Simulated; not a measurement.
Level of theory: DFT PBE, scalar-relativistic, plane waves, PAW. All cells share a 420 eV cutoff and Γ-centred k meshes spaced at most about 0.3 Å⁻¹ (about 0.25 or finer for metals, 2π included). No spin polarisation.

These are static total energies at zero pressure.

Two relaxed structures of TiGe8Mo3:

A.

```
Ti Ge Mo
1.0
     4.72888    0.00000    0.00000
     0.00000    4.72888    0.00000
     0.00000    0.00000    8.34852
Ti Ge Mo
1 8 3
Direct
  0.00000 0.00000 0.00000
  0.00000 0.00000 0.66325
  0.00000 0.50000 0.16213
  0.50000 0.00000 0.16213
  0.50000 0.50000 0.66094
  0.00000 0.00000 0.33675
  0.00000 0.50000 0.83787
  0.50000 0.00000 0.83787
  0.50000 0.50000 0.33906
  0.00000 0.50000 0.50000
  0.50000 0.00000 0.50000
  0.50000 0.50000 0.00000
```

B.

```
Ti Ge Mo
1.0
     3.33526    0.00000    0.00000
     0.00000    6.69621    0.00000
     0.00000    0.00000    8.36742
Ti Ge Mo
1 8 3
Cartesian
  1.6676 3.3481 4.1837
  0.0000 5.0378 5.5433
  1.6676 0.0000 1.3580
  0.0000 1.6584 5.5433
  1.6676 3.3481 1.3415
  0.0000 5.0378 2.8241
  1.6676 0.0000 7.0095
  0.0000 1.6584 2.8241
  1.6676 3.3481 7.0259
  0.0000 5.0379 0.0000
  1.6676 0.0000 4.1837
  0.0000 1.6583 0.0000
```

**Question.** Which placement of the atoms is lower in energy, and by how much?

**Answer.** B is lower, by 9 meV/atom. The two share one framework of sites and differ in which element sits where. A has space group P4/mmm (No. 123), 15.6 Å³/atom and no gap on its mesh; B has space group Pmmm (No. 47), 15.6 Å³/atom and no gap. Counting Ge atoms around Mo and Ti (those within 1.25 times the shortest such distance or 1.15 times the sum of covalent radii, 1.27 where that leaves under three), A and B both have Ti 10, Mo 10. Both come from invented guesses. Shaken at random and relaxed again, B came back.

For metals, differences of a few meV/atom aren't resolved. Cells without such a test can be saddle points.
